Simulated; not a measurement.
**Cu2Ni2Bi3, a cell with a point defect**

```
Cu Ni Bi
1.0
     4.42889    0.12389    0.03229
     2.06551   -5.25437    0.11264
    -0.05414    0.13460   -7.18349
Cu Ni Bi
2 2 3
Direct
  0.78852 0.43565 0.73590
  0.19985 0.56704 0.25496
  0.09478 0.83584 0.73457
  0.90790 0.19496 0.27353
  0.36124 0.28861 0.97260
  0.66353 0.69721 0.42748
  0.35082 0.27086 0.57252
```

The numbers come from plane-wave PAW DFT: PBE, collinear spin, 420 eV, 4×4×3 (shifted by 0.5, 0.5, 0.5 steps) k points, gaussian occupations (width 0.015 eV). Nothing was relaxed.

No atom carries over 0.3 μB, and the net moment is 0.43 μB a cell; the state need not be the lowest.

Formation energy: 0.77 eV an atom against the elements' usual phases (free molecules for gases, crystals otherwise, with no correction for O₂ or N₂), so at this geometry it isn't bound against them. Relaxing would lower it.
Stress: The pressure is -0.5 GPa (compression positive), so with the atoms held at these fractions the cell is close to zero pressure; the forces are large, so a full relaxation may end otherwise. The principal stresses -5.1, -1.2, 4.8 GPa differ, so its shape would change too.
Electronic structure: It is a metal, with about 6.9 states/eV a cell as the mean within 0.25 eV of the Fermi level, mostly Ni d (58 %) and Bi p (27 %).
Contacts: Cu–Bi at 2.47 Å: least valence density 0.46 e/Å³ and ELF 0.29 there. Cu–Ni at 2.82 Å: least valence density 0.20 e/Å³ and ELF 0.27 there. Ni–Bi at 2.85 Å: least valence density 0.25 e/Å³ and ELF 0.28 there. Both are smooth PAW fields, read partly inside the augmentation spheres.
Forces: The largest is on Bi7: 2.13 eV/Å, components (-0.11, 0.81, 1.97). It makes 120° with the line to a nearest neighbour, Cu1 at 2.62 Å.

Origin: a cell with a point defect, so it need not be a known compound. Caveats: the k mesh is coarse if the cell is a metal; atoms or cell far from equilibrium.

Time and hardware: the run behind this (7 atoms in its input) took 3.4 min (wall time) on one thread (processor not recorded). The program was a development build.
